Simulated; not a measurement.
The computed numbers are results of PBE+U (U_eff = 6 eV on X's open shell), scalar-relativistic (collinear spin) in a plane-wave PAW code at 420 eV, Γ-centred 8×8×8 mesh, 0.05 eV Gaussian smearing. The datasets are the program's generated set soft_2.

A crystal of composition XAs, relaxed at this level of theory, gives this pattern between 10° and 80°.

Cu Kα1 powder pattern (kinematic, no thermal factors).
```json
{"2θ (°)": "26.10", "relative intensity": "27"}
{"2θ (°)": "30.22", "relative intensity": "100"}
{"2θ (°)": "43.27", "relative intensity": "76"}
{"2θ (°)": "51.23", "relative intensity": "15"}
{"2θ (°)": "53.69", "relative intensity": "27"}
{"2θ (°)": "62.85", "relative intensity": "13"}
{"2θ (°)": "69.25", "relative intensity": "6"}
{"2θ (°)": "71.32", "relative intensity": "35"}
{"2θ (°)": "79.38", "relative intensity": "26"}
```

Question: Which lattice and cell does the pattern come from?

Answer: Cubic, space group Fm-3m (No. 225), a = 5.909 Å, b = 5.909 Å, c = 5.909 Å, α = 90.00°, β = 90.00°, γ = 90.00°. The line positions fix the lattice at most, not the space group, and lines under 1 % of the strongest aren't listed; this is the group of the computed cell.

A compound XAs has these computed properties.

```json
{
  "Band gap": "zero (metallic)",
  "Density of states at the Fermi level": "1.1 states/(eV·atom)",
  "Magnetic state": "non-magnetic",
  "Site spin moments": "none",
  "Bader charges": "X 1.33; As -1.33 e",
  "f electrons (orthogonalised atomic orbitals)": "X 13.86",
  "Bulk modulus (Birch–Murnaghan)": "48 GPa",
  "Pressure derivative B0′": "4.4"
}
```

Sites: X on 4b, As on 4a.

Question: Which element is X?
A. Er
B. Yb
C. Hf
D. Lu

Answer: B. X is Yb, so the compound is YbAs.

The start was a prototype's sites filled with these elements; the Crystallography Open Database holds the compound in this structure.

For elements this heavy, spin–orbit coupling would shift levels and gaps; it isn't included here. The run wasn't fully tested for a lower electronic state. The run holds 0.9 f electrons more on Yb than the trivalent ion has, so it is divalent here. In such compounds it is trivalent as a rule, so this state is likely an artefact, and the extra f charge swells the ion. The relaxed cell is 12 % larger in volume than the cell of this structure in the Crystallography Open Database (23.12 Å³/atom, 1963).

Timing: 8 of the runs behind this (inputs of 2 atoms) needed 2.8 to 6.9 s of wall time each (median 3.1 s), on 4 threads of Arm Neoverse V2. Launch command: `dft run input.yaml --threads 4 --pin off --max-ram 7168MiB --backend cpu --events-out ev --progress --plain --runs-dir out`. The hosts were shared with other jobs. The program was a development build.
